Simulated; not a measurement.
A relaxed cell of Hf₄N is given with its symmetry left out. The cell was found from a structure generator's guess, not taken from experiment.

Level of theory: DFT PBE, scalar-relativistic, plane waves, PAW. Cutoff 420 eV, Γ-centred mesh, Gaussian smearing, no spin polarisation.

```
Hf N
1.0
    -2.86325    2.86325    2.86325
     2.86325   -2.86325    2.86325
     2.86325    2.86325   -2.86325
Hf N
4 1
Cartesian
  1.4316 1.4316 1.4316
  -1.4316 1.4316 1.4316
  1.4316 1.4316 -1.4316
  1.4316 -1.4316 1.4316
  0.0000 0.0000 0.0000
```

Energies over the elements count from the elements' standard structures at the same level (N₂ as a molecule), with no fitted energy shifts.

**Question.** What space group does it have?

**Answer.** Im-3m (No. 229). Conventional cell: a = 5.727 Å. Around Hf lie 2 N at 2.48 Å and 6 Hf at 2.86 Å; N has 8 Hf at 2.48 Å.

**Question.** How far does it lie from the elements in energy?

**Answer.** +0.28 eV/atom. It can't be a ground state, since the elements alone are lower.

**Question.** Is it a metal?

**Answer.** Yes, bands cross the Fermi level on the 10×10×10 mesh.

The last run used a 10×10×10 mesh for its 5-atom cell and Gaussian smearing of 0.10 eV. Spin–orbit coupling, which can matter for Hf, is left out. The cell is a metal run without spin; a magnetic state may lie lower. Symmetry constrained the relaxation, so the result can be a saddle point. Another cell of Hf4N relaxed alike, in I4/mmm, lies 0.98 eV/atom lower, so this cell isn't the stable form at this level.

Wall-clock times with 5 atoms in the input, where recorded: PBE single point, 3.6 s; PBE cell relaxation (3 runs), 40 s to 4.2 min each. They ran on one thread of Intel Xeon Platinum 8488C (Sapphire Rapids). Launch command: `dft run input.yaml --threads 1 --pin off --max-ram 2560MiB --backend cpu --events-out ev --progress --plain --runs-dir out`. Each time covers all that its run computed. The hosts were shared with other jobs. The program was a development build.
